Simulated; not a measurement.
Cd2SeO, ordered on the wurtzite lattice (P3m1) with 4 atoms a cell, relaxed with r2SCAN. Space group P3m1 (No. 156), trigonal; conventional cell a = 3.933 Å, c = 6.549 Å, 21.93 Å³ an atom. O is surrounded by 4 Cd at 2.17–2.33 Å; Se is surrounded by 4 Cd at 2.58–2.65 Å; Cd is surrounded by 1 O at 2.17 Å and 3 Se at 2.58 Å; Cd is surrounded by 3 O at 2.33 Å and 1 Se at 2.65 Å.

```cif
data_structure
_symmetry_space_group_name_H-M 'P3m1'
_symmetry_Int_Tables_number 156
_cell_length_a 3.9326
_cell_length_b 3.9326
_cell_length_c 6.5493
_cell_angle_alpha 90.000
_cell_angle_beta 90.000
_cell_angle_gamma 120.000
_cell_volume 87.72
loop_
_atom_site_label
_atom_site_type_symbol
_atom_site_symmetry_multiplicity
_atom_site_Wyckoff_symbol
_atom_site_fract_x
_atom_site_fract_y
_atom_site_fract_z
_atom_site_occupancy
O1 O 1 c 0.66667 0.33333 0.00532 1
Se1 Se 1 b 0.33333 0.66667 0.48767 1
Cd1 Cd 1 c 0.66667 0.33333 0.67330 1
Cd2 Cd 1 b 0.33333 0.66667 0.08371 1
```

The questions ask for values computed with an electronic-structure code on this geometry. All values are calculated for a non-magnetic cell, which may be hypothetical.

Given (12×12×4 mesh): With PBE the bands overlap by 0.10 eV (counted from 1, band 31 peaks at Γ and band 32 bottoms out at Γ–M (0.20 of the way from Γ)): no gap.

Q: What does PBE+SOC give for the gap (12×12×4 mesh)?

A: With PBE+SOC the bands overlap by 0.13 eV (counted from 1, band 62 peaks at Γ–A (0.50 of the way from Γ) and band 63 bottoms out at Γ–M (0.20 of the way from Γ)): no gap.

Q: What does r2SCAN give for the gap (12×12×4 mesh)?

A: With r2SCAN the bands overlap by 0.05 eV (counted from 1, band 31 peaks at Γ and band 32 bottoms out at Γ–M (0.17 of the way from Γ)): no gap.

Q: What do these levels agree on?

A: No level opens a gap, but no hybrid is among them, and semilocal functionals can close a real gap.

Only the levels marked +SOC include spin-orbit coupling.

Overlapping bands make a metal at that level, for which these meshes are coarse; small forces, stresses and energy differences are uncertain. A small overlap in a semilocal functional can be an artefact that a hybrid or GW lifts.

Time and hardware: 5 timed runs behind this (inputs of 4 atoms) took 14 to 87 s of wall time each (median 39 s), on 2 threads of Arm Neoverse V2. For example: PBE band structure, 14 s; r2SCAN single point, 23 s; r2SCAN relaxation, 39 s; PBE relaxation, 80 s. Launch command: `dft run input.yaml --threads 2 --pin off --max-ram 2211MiB --backend cpu --events-out ev --progress --plain --runs-dir out`. The times give a sense of scale, and aren't a controlled comparison. The hosts were shared, so the times are rough. The program was a development build.
